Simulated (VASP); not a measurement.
Crystal: TmN.

```
Tm N
1.0
     3.24912    0.00000    0.00000
    -1.62456    2.81382    0.00000
     0.00000    0.00000    6.34197
Tm N
2 2
Direct
  0.00000 0.00000 0.00000
  0.00000 0.00000 0.50000
  0.66667 0.33333 0.25000
  0.66667 0.33333 0.75000
```

The cell comes from a database or a generator and needn't be the stable form of this composition.

Base run:

| Property | Result |
| --- | --- |
| Program | VASP 6.6.1 |
| Functional | PBE |
| Potentials or basis | VASP PAW PBE potentials, release 64 (Tm, N) |
| Cutoff | 520 eV |
| k mesh | 7 × 7 × 4 |
| Occupations | fermi-dirac, width 0.05 eV |
| Spin | collinear spin, ferromagnetic start |
| Starting moments | [2.0, 2.0, 0.0, 0.0] μB |

Its results: band gap on the k mesh none (metal or under the smearing width); pressure -2.1 GPa; net moment 3.96 μB per cell; site moments Tm +1.63; N +0.23 μB.

**Question.** The run is repeated on the same cell with these changes: spin from collinear spin, ferromagnetic start to collinear spin, antiferromagnetic start; moments at the start from [2.0, 2.0, 0.0, 0.0] to [2.0, -2.0, 0.0, 0.0]. What comes out?

**Answer.** Band gap on the k mesh none (metal or under the smearing width); pressure -1.8 GPa; net moment 0.00 μB per cell; site moments Tm +1.55, -1.55; N +0.00 μB.

Caveats: the magnetic or orbital state may not be the lowest; spin-orbit coupling is left out, which moves the levels of the heavy elements; without U or exact exchange the f levels are misplaced, which can close gaps and shift moments and volumes.

Time and hardware: of two timed runs behind this (PBE single point; inputs of 4 atoms), the shorter took 6.3 min of wall time and the longer 6.7 min, on one MPI rank of Intel Xeon Platinum 8375C (Ice Lake). Launch command: `mpirun -np 1 vasp_std > vasp.out`. The hosts were shared with other jobs.
